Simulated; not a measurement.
Zn started in the widest void in corundum Al2O3, 121 atoms, charge +2

All numbers come from an electronic-structure code (PAW, plane waves, no spin–orbit coupling) at the single k point (¼, ¼, ¼) without its symmetry partners. The atoms were relaxed with PBEsol in a fixed cell; other functionals are single points on those atoms unless said otherwise. The valence top and gap of the host come from its small cell on a dense mesh, with the band extrema sought between the mesh points, lined up by the mean potential, PBEsol gap 6.03 eV, HSE06 gap 7.99 eV, r²SCAN gap 7.03 eV. The charge correction uses an assumed dielectric constant of 10.

Relaxed structure:

```
CELL_PARAMETERS angstrom
9.54786 0.00000 0.00000
-4.77393 8.26869 0.00000
0.00000 0.00000 13.01358
ATOMIC_POSITIONS crystal
Al 0.33207 0.16451 0.18364
Al 0.33250 0.66807 0.18364
Al 0.83339 0.16673 0.18468
Al 0.83561 0.66762 0.18365
Al 0.16427 0.33143 0.01932
Al 0.16673 0.83340 0.01895
Al 0.66866 0.33288 0.01931
Al 0.66721 0.83583 0.01931
Al 0.16341 0.33146 0.31234
Al 0.16671 0.83342 0.31357
Al 0.66866 0.33208 0.31235
Al 0.66804 0.83668 0.31235
Al 0.15809 0.32957 0.51971
Al 0.16675 0.83340 0.51954
Al 0.67058 0.32860 0.51973
Al 0.67157 0.84203 0.51973
Al 0.00085 0.00063 0.35104
Al 0.99949 0.50028 0.35104
Al 0.49983 0.99927 0.35105
Al 0.50001 0.50002 0.32587
Al 0.99977 0.99984 0.14725
Al 0.00027 0.50005 0.14724
Al 0.50007 0.00034 0.14725
Al 0.50003 0.50009 0.13500
Al 0.99926 0.99951 0.64922
Al 0.00065 0.49987 0.64921
Al 0.50028 0.00089 0.64920
Al 0.50004 0.50007 0.67437
Al 0.00033 0.00030 0.85301
Al 0.99983 0.50009 0.85301
Al 0.50005 0.99981 0.85300
Al 0.50008 0.50008 0.86525
Al 0.33204 0.16343 0.68791
Al 0.33147 0.66807 0.68791
Al 0.83340 0.16673 0.68668
Al 0.83667 0.66866 0.68791
Al 0.32856 0.15811 0.48053
Al 0.32954 0.67154 0.48052
Al 0.83337 0.16674 0.48073
Al 0.84205 0.67058 0.48054
Al 0.33289 0.16431 0.98094
Al 0.33143 0.66724 0.98093
Al 0.83339 0.16675 0.98132
Al 0.83584 0.66870 0.98094
Al 0.16449 0.33251 0.81661
Al 0.16672 0.83340 0.81559
Al 0.66761 0.33209 0.81660
Al 0.66804 0.83563 0.81660
O 0.15317 0.00073 0.25070
O 0.15412 0.50087 0.25022
O 0.65297 0.00151 0.25055
O 0.65329 0.49663 0.24440
O 0.33301 0.01321 0.08355
O 0.33187 0.51423 0.08120
O 0.83327 0.01415 0.08393
O 0.83476 0.51436 0.08321
O 0.99861 0.15155 0.25050
O 0.99942 0.65254 0.25066
O 0.49927 0.15334 0.25019
O 0.50350 0.65675 0.24436
O 0.34330 0.34677 0.24438
O 0.34755 0.84692 0.25070
O 0.84854 0.34713 0.25054
O 0.84676 0.84598 0.25021
O 0.17963 0.16532 0.08317
O 0.18023 0.66710 0.08351
O 0.68091 0.16684 0.08391
O 0.68240 0.66824 0.08118
O 0.18072 0.01489 0.58344
O 0.18330 0.51515 0.58285
O 0.68013 0.01618 0.58330
O 0.67597 0.50784 0.58731
O 0.16818 0.18332 0.41741
O 0.16396 0.68014 0.41698
O 0.66589 0.18077 0.41684
O 0.66821 0.67603 0.41298
O 0.01490 0.33420 0.41679
O 0.01622 0.83614 0.41694
O 0.50780 0.33192 0.41294
O 0.51516 0.83191 0.41739
O 0.01318 0.18023 0.91672
O 0.01411 0.68090 0.91634
O 0.51433 0.17962 0.91707
O 0.51420 0.68238 0.91907
O 0.00069 0.34760 0.74959
O 0.00149 0.84859 0.74975
O 0.49659 0.34337 0.75589
O 0.50084 0.84680 0.75007
O 0.48591 0.31776 0.08119
O 0.48577 0.82051 0.08319
O 0.98599 0.31924 0.08391
O 0.98694 0.81992 0.08353
O 0.48495 0.16825 0.58288
O 0.49232 0.66824 0.58734
O 0.98390 0.16402 0.58332
O 0.98521 0.66593 0.58346
O 0.33191 0.32415 0.58729
O 0.33422 0.81938 0.58342
O 0.83615 0.32001 0.58328
O 0.83195 0.81683 0.58284
O 0.32415 0.49232 0.41295
O 0.31999 0.98396 0.41696
O 0.81683 0.48501 0.41740
O 0.81940 0.98527 0.41681
O 0.31772 0.33191 0.91907
O 0.31920 0.83330 0.91636
O 0.81986 0.33304 0.91674
O 0.82048 0.83480 0.91708
O 0.34713 0.99862 0.74971
O 0.34680 0.50351 0.75587
O 0.84693 0.99940 0.74956
O 0.84600 0.49928 0.75004
O 0.15335 0.15416 0.75004
O 0.15157 0.65302 0.74972
O 0.65256 0.15322 0.74956
O 0.65678 0.65334 0.75588
O 0.16532 0.48576 0.91705
O 0.16684 0.98599 0.91632
O 0.66824 0.48591 0.91905
O 0.66710 0.98693 0.91671
Zn 0.50009 0.50010 0.50013
```

Chemical potentials μ are those of reference phases of the elements at zero temperature by the same functional (the usual solids, diamond for C, grey Sn, and the molecules H2, N2, O2, F2, Cl2, Br2 and S8).

| functional | E(defect) − E(host) − Σ nμ + q·E_VBM (eV) | monopole (eV) | alignment (eV) | formation energy at E_F = VBM (eV) | moment (μB) | wall time, shared host |
| --- | --- | --- | --- | --- | --- | --- |
| PBEsol | -1.80 | 0.77 | 0.31 | -0.72 | 0 (no spin) | 7 s on NVIDIA GB200 (relaxation) |

(1) Estimate the formation energy and moment that HSE06 gives on these atoms.

HSE06 one-electron levels near the gap (the ten most localised at most), from the host's valence top, not corrected for the charge's images:

```
level (eV)  spin  filling  atoms sharing it  element of the atom with most weight
     -0.29  both     2.00              58.1                                spread
     -0.25  both     2.00              50.7                                spread
     -0.23  both     2.00              60.6                                spread
     -0.21  both     2.00              57.2                                spread
     -0.18  both     2.00              51.3                                spread
     -0.16  both     2.00              49.2                                spread
     -0.10  both     2.00              67.4                                spread
     -0.09  both     2.00              54.1                                spread
     -0.07  both     2.00              49.9                                spread
      0.01  both     2.00              57.5                                spread
```

r²SCAN one-electron levels near the gap (the ten most localised at most), from the host's valence top, not corrected for the charge's images:

```
level (eV)  spin  filling  atoms sharing it  element of the atom with most weight
     -0.27  both     2.00              52.0                                spread
     -0.26  both     2.00              44.0                                spread
     -0.24  both     2.00              51.2                                spread
     -0.19  both     2.00              52.0                                spread
     -0.16  both     2.00              54.9                                spread
     -0.14  both     2.00              56.8                                spread
     -0.13  both     2.00              44.8                                spread
     -0.04  both     2.00              48.1                                spread
      0.00  both     2.00              28.4                                    Zn
      0.04  both     2.00              47.0                                spread
```

All elements are taken at their own reference at once; growth conditions shift these energies, within the limits that competing phases set.

One k point and a cell of this size can leave errors of several tenths of an eV in such numbers.

## Answers

(1) -2.86 eV at E_F = VBM (-3.95 eV before the monopole term 0.77 eV and the alignment 0.32 eV), moment 0 (no spin). r²SCAN gives -1.21 eV.
